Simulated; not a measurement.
Molecular dynamics on a 2×2×1 supercell (16 atoms) of MgCdTe2 (ordering on zincblende), relaxed with r2SCAN. Forces come from PBEsol in a PAW code: a Nosé-Hoover thermostat at fixed volume, 600 K, steps of 3 fs. Computed, non-magnetic; the trajectory is short and the cell small, so nothing here is a converged average. The structure comes from a prototype and may be hypothetical.

```yaml
crystal:
  lattice:
    - [9.2258733509, 0.0, 0.0]
    - [0.0, 9.2258733509, 0.0]
    - [0.0, 0.0, 6.4857558828]
  atoms:
    - { symbol: Mg, position: [0.0, 0.0, 0.0] }
    - { symbol: Te, position: [0.0, 0.25, 0.2443026692] }
    - { symbol: Cd, position: [0.25, 0.25, 0.5] }
    - { symbol: Te, position: [0.25, 0.0, 0.7556973308] }
    - { symbol: Mg, position: [0.0, 0.5, 0.0] }
    - { symbol: Te, position: [0.0, 0.75, 0.2443026692] }
    - { symbol: Cd, position: [0.25, 0.75, 0.5] }
    - { symbol: Te, position: [0.25, 0.5, 0.7556973308] }
    - { symbol: Mg, position: [0.5, 0.0, 0.0] }
    - { symbol: Te, position: [0.5, 0.25, 0.2443026692] }
    - { symbol: Cd, position: [0.75, 0.25, 0.5] }
    - { symbol: Te, position: [0.75, 0.0, 0.7556973308] }
    - { symbol: Mg, position: [0.5, 0.5, 0.0] }
    - { symbol: Te, position: [0.5, 0.75, 0.2443026692] }
    - { symbol: Cd, position: [0.75, 0.75, 0.5] }
    - { symbol: Te, position: [0.75, 0.5, 0.7556973308] }
kpoints:
  mp_grid: { grid: [2, 2, 2] }
hamiltonian:
  xc: pbesol
scf:
  occupations: { method: fermi_dirac, width: 0.052 }
md:
  ensemble: nvt_nose_hoover
  temperature: 600
  timestep: 3.0
  n_steps: 30
  initial_velocities: maxwell_boltzmann
  seed: 3535
```

Run as `dft run input.yaml --threads 4 --pin off --max-ram 3686MiB --backend cpu --events-out ev --progress --plain --runs-dir out`. Wall time 3.8 min on 4 threads of Arm Neoverse V1 (shared host); peak host memory 2.2 GiB.

```csv
step,t (fs),T (K),free energy F from step 0 (meV/atom),kinetic energy (meV/atom),largest force (eV/Å)
0,0,600,0.0,72.7,0.10
1,3,599,0.1,72.6,0.17
2,6,591,1.1,71.6,0.29
3,9,577,2.8,69.9,0.42
4,12,557,5.2,67.5,0.55
5,15,532,8.2,64.5,0.66
6,18,504,11.7,61.1,0.78
7,21,474,15.4,57.4,0.92
8,24,442,19.4,53.6,1.05
9,27,410,23.3,49.7,1.18
10,30,379,27.2,45.9,1.30
11,33,350,30.9,42.4,1.42
12,36,323,34.2,39.2,1.53
13,39,300,37.3,36.3,1.63
14,42,279,39.9,33.9,1.72
15,45,263,42.1,31.9,1.80
16,48,250,43.9,30.3,1.86
17,51,241,45.3,29.2,1.90
18,54,235,46.3,28.5,1.93
19,57,233,46.9,28.2,1.93
20,60,233,47.2,28.2,1.92
21,63,236,47.2,28.6,1.89
22,66,241,47.0,29.3,1.85
23,69,248,46.6,30.1,1.79
24,72,257,46.2,31.1,1.72
25,75,266,45.6,32.2,1.64
26,78,275,45.1,33.4,1.55
27,81,285,44.6,34.6,1.46
28,84,295,44.2,35.8,1.38
29,87,305,43.8,36.9,1.29
30,90,314,43.6,38.0,1.21
```

The temperature starts at 600 K, is lowest at step 19 (233 K, 57 fs) and ends at 314 K. The thermostat hasn't had time to restore it. The atoms start on their lattice sites with kinetic energy alone, so much of it first passes into potential energy. By the last step the atoms have moved 0.20 Å in the root mean square, the drift of the whole cell taken out, 0.29 Å at most.

Positions (Å) and forces (eV/Å) at step 30:
```
Mg  -0.004  -0.027  -0.233    -0.028   0.092   0.121
Te  -0.113   2.219   1.592     0.359   0.034  -0.349
Cd   2.184   2.101   3.272    -0.095   0.636   0.026
Te   2.448  -0.117   4.870     0.010   0.192   0.555
Mg  -0.044   4.661   0.146     0.065  -0.118  -0.019
Te   0.025   7.042   1.600     0.472  -0.013  -0.570
Cd   2.311   6.895   3.209    -0.219  -0.192   0.237
Te   2.106   4.658   4.892     0.618  -0.574   0.020
Mg   4.753   0.021   0.220    -0.053  -0.267  -0.154
Te   4.529   2.413   1.715     0.386  -0.404   0.017
Cd   7.019   2.469   3.363    -0.452  -0.161  -0.053
Te   6.891  -0.044   4.692    -0.140   0.498   0.735
Mg   4.646   4.518  -0.044    -0.244   0.377  -0.378
Te   4.640   6.714   1.800    -0.091   0.384  -1.146
Cd   7.022   6.948   3.065    -0.175   0.116   0.270
Te   7.053   4.836   4.819    -0.413  -0.602   0.690
```
